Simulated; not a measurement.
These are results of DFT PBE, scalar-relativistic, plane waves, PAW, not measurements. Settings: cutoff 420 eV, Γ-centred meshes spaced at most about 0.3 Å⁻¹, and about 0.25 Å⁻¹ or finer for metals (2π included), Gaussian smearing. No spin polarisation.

All energies are static (0 K, no zero-point motion).

Question: Order these relaxed structures of Sc3B2N by energy, lowest first, with the energy over the lowest of them.
1.

```cif
data_structure
_symmetry_space_group_name_H-M 'P-6m2'
_symmetry_Int_Tables_number 187
_cell_length_a 6.4830
_cell_length_b 6.4830
_cell_length_c 2.8234
_cell_angle_alpha 90.000
_cell_angle_beta 90.000
_cell_angle_gamma 120.000
_cell_volume 102.77
loop_
_atom_site_label
_atom_site_type_symbol
_atom_site_symmetry_multiplicity
_atom_site_Wyckoff_symbol
_atom_site_fract_x
_atom_site_fract_y
_atom_site_fract_z
_atom_site_occupancy
Sc1 Sc 3 j 0.16347 0.83653 0.00000 1
B1 B 1 e 0.66667 0.33333 0.00000 1
B2 B 1 b 0.00000 0.00000 0.50000 1
N1 N 1 f 0.66667 0.33333 0.50000 1
```

2.

```cif
data_structure
_symmetry_space_group_name_H-M 'I4/mmm'
_symmetry_Int_Tables_number 139
_cell_length_a 5.0528
_cell_length_b 5.0528
_cell_length_c 7.4685
_cell_angle_alpha 90.000
_cell_angle_beta 90.000
_cell_angle_gamma 90.000
_cell_volume 190.67
loop_
_atom_site_label
_atom_site_type_symbol
_atom_site_symmetry_multiplicity
_atom_site_Wyckoff_symbol
_atom_site_fract_x
_atom_site_fract_y
_atom_site_fract_z
_atom_site_occupancy
Sc1 Sc 4 d 0.00000 0.50000 0.25000 1
Sc2 Sc 2 b 0.50000 0.50000 0.00000 1
B1 B 4 e 0.50000 0.50000 0.31459 1
N1 N 2 a 0.00000 0.00000 0.00000 1
```

Answer: 2 (0 meV/atom), 1 (294 meV/atom). Forms: cell 2 I4/mmm; cell 1 P-6m2. Counting B or Sc atoms around N (for each partner element, those within 1.25 times its shortest distance or 1.15 times the sum of covalent radii, where it is the nearest in units of that sum or under 1.3): cell 2 has N 2; cell 1 has N 2. Both come from invented guesses. The lowest form computed isn't among them: it has space group P4mm (No. 99), 13.9 Å³/atom and lies 0.59 eV/atom below the best shown.

Cells relaxed within their symmetry can be saddle points. Some structure types and database cells were kept out of the candidates from the start, so a known form may be missing.
